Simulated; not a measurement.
# LuFe2Ge2 (I4/mmm): equation of state

One table from this session's results is given with a row withheld; the runs are named, their logs left out.

Program: an electronic-structure code. Level of theory: DFT PBE, scalar-relativistic, plane waves, PAW. These are calculated values, not measurements.

Spin polarisation is switched off on purpose; where the compound carries moments, volume, stiffness and gap are then not the real material's.

## The structure to begin with

It takes space group I4/mmm (No. 139, tetragonal). Conventional cell: a = 3.996 Å, b = 3.996 Å, c = 9.818 Å, α = 90.00°, β = 90.00°, γ = 90.00°. Around Lu (site symmetry 4/mmm) lie 8 Ge at 3.10 Å and 8 Fe at 3.16 Å. Fe (site symmetry -4m2) is surrounded by 4 Ge at 2.32 Å. Ge (site symmetry 4mm) is surrounded by 4 Fe at 2.32 Å and 1 Ge at 2.56 Å.

Coordinates:

```cif
data_structure
_symmetry_space_group_name_H-M 'P 1'
_symmetry_Int_Tables_number 1
_cell_length_a 5.6641
_cell_length_b 5.6641
_cell_length_c 5.6641
_cell_angle_alpha 138.687
_cell_angle_beta 138.687
_cell_angle_gamma 59.852
_cell_volume 78.39
loop_
_atom_site_label
_atom_site_type_symbol
_atom_site_fract_x
_atom_site_fract_y
_atom_site_fract_z
_atom_site_occupancy
Lu1 Lu 0.00000 0.00000 0.00000 1
Fe1 Fe 0.75000 0.25000 0.50000 1
Fe2 Fe 0.25000 0.75000 0.50000 1
Ge1 Ge 0.36973 0.36973 0.00000 1
Ge2 Ge 0.63027 0.63027 0.00000 1
```

This cell comes from an earlier session at PBE: 15.679 Å³/atom at 0.01 GPa, on a 14×14×14 mesh.

Volume factors to run: 0.980, 1.020, 0.960, 1.040.

The first run:

File input.yaml:

```yaml
crystal:
  lattice:
    - [-1.984680613, 1.984680613, 4.8759555402]
    - [1.984680613, -1.984680613, 4.8759555402]
    - [1.984680613, 1.984680613, -4.8759555402]
  atoms:
    - { symbol: Lu, position: [0.0, 0.0, 0.0] }
    - { symbol: Fe, position: [0.75, 0.25, 0.5] }
    - { symbol: Fe, position: [0.25, 0.75, 0.5] }
    - { symbol: Ge, position: [0.3697312427, 0.3697312427, 0.0] }
    - { symbol: Ge, position: [0.6302687573, 0.6302687573, 0.0] }
basis:
  ecutwfc: 420
  ecutrho_ratio: 4
kpoints:
  mp_grid: { grid: [14, 14, 14] }
hamiltonian:
  xc: pbe
scf:
  occupations: { method: gaussian, width: 0.05 }
output:
  forces: true
  stress: true
  eigenvalues: true
relax:
  f_tol: 0.01
  max_steps: 40
  cell: { stress_tol: 0.1, fix: [volume] }
```

Run with:

```sh
$ dft run input.yaml --threads 1 --pin off --max-ram 2560MiB --backend cpu --events-out ev --progress --plain --runs-dir out
```

Steps of the session up to this table: Volume × 0.980; Scaling the volume by 1.020; At 0.960 of the relaxed volume; Volume × 1.040.

One of the session's tables, all rows but one given; the rest of the session is left out.

It belongs to the step «The fit». 

| volume (Å³/atom) | energy (meV/atom) | pressure (GPa) |
| --- | --- | --- |
| 15.051 | 11.16 | 5.90 |
| 15.365 | 2.70 | 2.80 |
| 15.679 | 0.00 | 0.01 |
| 15.992 | ? | ? |
| 16.306 | 9.47 | -4.68 |

**Question.** Estimate the row for volume (Å³/atom) = 15.992.

Worked estimate for «energy (meV/atom)». A straight line through the neighbours (15.679, 0.00) and (16.306, 9.47) gives 0.00 + (9.47 − 0.00) × (15.992 − 15.679) / (16.306 − 15.679) = 4.73; a parabola fitted to 3 rows on both sides gives 2.25.

**Answer.** energy (meV/atom): 2.44; pressure (GPa): -2.47. In «energy (meV/atom)» the line misses by +2.29 and the parabola by -0.19.

Time and hardware: 5 of the runs behind this (inputs of 5 atoms) took 4.5 to 5.3 min of wall time each (median 4.7 min), on one thread of Arm Neoverse V1. The hosts were shared, so the times are rough. The program was a development build.
